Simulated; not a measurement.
# From the elastic tensor of GaO to moduli and sound speeds

These are results of an electronic-structure code, DFT PBEsol, scalar-relativistic, plane waves, PAW, not measurements. Plane waves to 420 eV; Γ-centred k mesh 12×12×12; fixed occupations. No spin polarisation.

It takes space group R3m (No. 160, trigonal). Conventional cell: a = 3.060 Å, b = 3.060 Å, c = 20.123 Å, α = 90.00°, β = 90.00°, γ = 120.00°. Ga (site symmetry 3m) has 3 O at 1.91 Å as nearest neighbours. Ga (site symmetry 3m) has 3 O at 1.91 Å as nearest neighbours. O (site symmetry 3m) is surrounded by 3 Ga at 1.91 Å. O (site symmetry 3m) is surrounded by 3 Ga at 1.91 Å.

The cell was built by swapping an element in a database structure (itself possibly hypothetical) and relaxing; it need not be the stable form of this composition. The crystal is built of layers and no dispersion correction was added, so the binding between them is poorly described, and with it their spacing and whatever depends on it.

Relaxed-ion constants (GPa, on the Cartesian axes of the calculation):
C11 = 221.1, C12 = 83.5, C13 = 12.2, C14 = 4.3, C22 = 221.1, C23 = 12.2, C24 = -4.3, C33 = 15.4, C44 = 10.5, C55 = 10.5, C56 = 4.3, C66 = 68.8 GPa; the others vanish.

Density 5.235 g/cm³; 4 atoms in 54.38 Å³.

The values that follow are for a polycrystal of randomly turned grains, by Hill's mean where one number stands. In a crystal this anisotropic the Voigt and Reuss bounds lie far apart, so Hill's mean and the sound speeds and Debye temperature from it are rough.

With S = C⁻¹: B_V = (C11+C22+C33+2(C12+C13+C23))/9, G_V = (C11+C22+C33−C12−C13−C23+3(C44+C55+C66))/15, 1/B_R = S11+S22+S33+2(S12+S13+S23), 15/G_R = 4(S11+S22+S33−S12−S13−S23)+3(S44+S55+S66); Hill is their mean. Then v_l = √((B+4G/3)/ρ), v_t = √(G/ρ), v_m = [(2/v_t³+1/v_l³)/3]^(−1/3) and Θ = (ħ/k_B)·v_m·(6π²n/V)^(1/3) for n atoms in the volume V; E = 9BG/(3B+G), ν = (3B−2G)/(2(3B+G)) and A^U = 5G_V/G_R + B_V/B_R − 6.

- Bulk modulus, Voigt / Reuss / Hill: 74.8 / 15.3 / 45.1 GPa
- Shear modulus, Voigt / Reuss / Hill: 41.3 / 15.3 / 28.3 GPa
- Young's modulus: 70 GPa
- Poisson ratio: 0.241
- Pugh ratio B/G: 1.59
- Universal anisotropy index: 12.42
- Longitudinal and transverse sound speeds: 3976 and 2324 m/s
- Debye temperature from the mean sound speed: 321 K

Cost: 1 run of about 26 core-minutes, on Intel Xeon Platinum 8488C (Sapphire Rapids) (shared hosts).

The stiffness is concentrated within the layers: C11 is 221.1 GPa against 15.4 GPa for C33, and in-plane shear (C66, 68.8 GPa) is likewise far stiffer than shear between layers (C44, 10.5 GPa). In-plane strain must stretch or bend strong, polar-covalent Ga–O bonds, whereas strain along c can be taken up largely in the gaps between layers. The softness there may reflect genuinely weak interlayer contact, the missing dispersion attraction, or both; these constants cannot separate them.

The Reuss bulk modulus, 15.3 GPa, nearly coincides with C33, because under hydrostatic pressure the crystal shortens mainly along c while the layers barely contract. C13 is small beside C11 but comparable to C33, so stretching the layers with c free should thin the stack markedly. The Pugh ratio is no guide to ductility here, since easy interlayer slip and cleavage are lost in the average. The tensor is positive definite, so the cell resists small homogeneous strains, but this does not exclude phonon instabilities at finite wavevector.
